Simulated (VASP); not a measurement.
Te2W:

```
W Te
1.0
     0.00000    3.23856    3.23856
     3.23856    0.00000    3.23856
     3.23856    3.23856    0.00000
W Te
1 2
Direct
  0.00000 0.00000 0.00000
  0.25000 0.25000 0.25000
  0.75000 0.75000 0.75000
```

Measurements of this composition are mostly on another form, of space group No. 31.

The cell isn't the ideal one: cell and atoms relaxed from a first guess.

```yaml
Program: VASP 6.6.1
Task: relaxation of cell and atoms
Functional: PBE
Potentials_or_basis: VASP PAW PBE potentials, release 64 (W_sv, Te)
Cutoff: 600 eV
k_mesh: 9 × 9 × 9
Occupations: fermi-dirac, width 0.08 eV
Spin: no spin polarisation
```

At the start: pressure 9.7 GPa; volume 22.64 Å³/atom.

Q: How do energy, volume and symmetry change on relaxing?

A: Over 18 steps the energy falls by 53.7 meV/atom and the volume is 24.57 Å³/atom (+8.5 %); space group Fm-3m (No. 225, to 0.05 Å).

Step by step:
```tsv
step	energy change (eV)	largest force (eV/Å)	pressure (GPa)	volume (Å³)
1	0.0000	0.0000	9.70	67.93
2	0.0813	0.0000	-8.18	82.32
3	-0.1610	0.0000	-0.21	73.89
4	-0.1611	0.0000	-0.05	73.76
5	-0.1611	0.0000	0.10	73.64
6	-0.1611	0.0000	0.13	73.64
7	-0.1611	0.0000	0.13	73.64
8	-0.1611	0.0000	0.13	73.64
9	-0.1611	0.0000	0.12	73.64
10	-0.1611	0.0000	0.12	73.64
11	-0.1611	0.0000	0.12	73.64
12	-0.1611	0.0000	0.12	73.64
13	-0.1611	0.0000	0.12	73.65
14	-0.1611	0.0000	0.12	73.65
15	-0.1611	0.0000	0.12	73.65
16	-0.1611	0.0000	0.10	73.66
17	-0.1611	0.0000	0.08	73.68
18	-0.1611	0.0000	0.02	73.72
```

Final structure:
```cif
data_structure
_symmetry_space_group_name_H-M 'P 1'
_symmetry_Int_Tables_number 1
_cell_length_a 4.7065
_cell_length_b 4.7065
_cell_length_c 4.7065
_cell_angle_alpha 60.000
_cell_angle_beta 60.000
_cell_angle_gamma 60.000
_cell_volume 73.72
loop_
_atom_site_label
_atom_site_type_symbol
_atom_site_fract_x
_atom_site_fract_y
_atom_site_fract_z
_atom_site_occupancy
W1 W 0.00000 0.00000 0.00000 1
Te1 Te 0.25000 0.25000 0.25000 1
Te2 Te 0.75000 0.75000 0.75000 1
```

Run time: the PBE cell relaxation behind this (3 atoms in its input) took 11 min of wall time on one MPI rank of Intel Xeon Platinum 8375C (Ice Lake). Command: `mpirun -np 1 vasp_std > vasp.out`. The host was shared, so the time is rough.
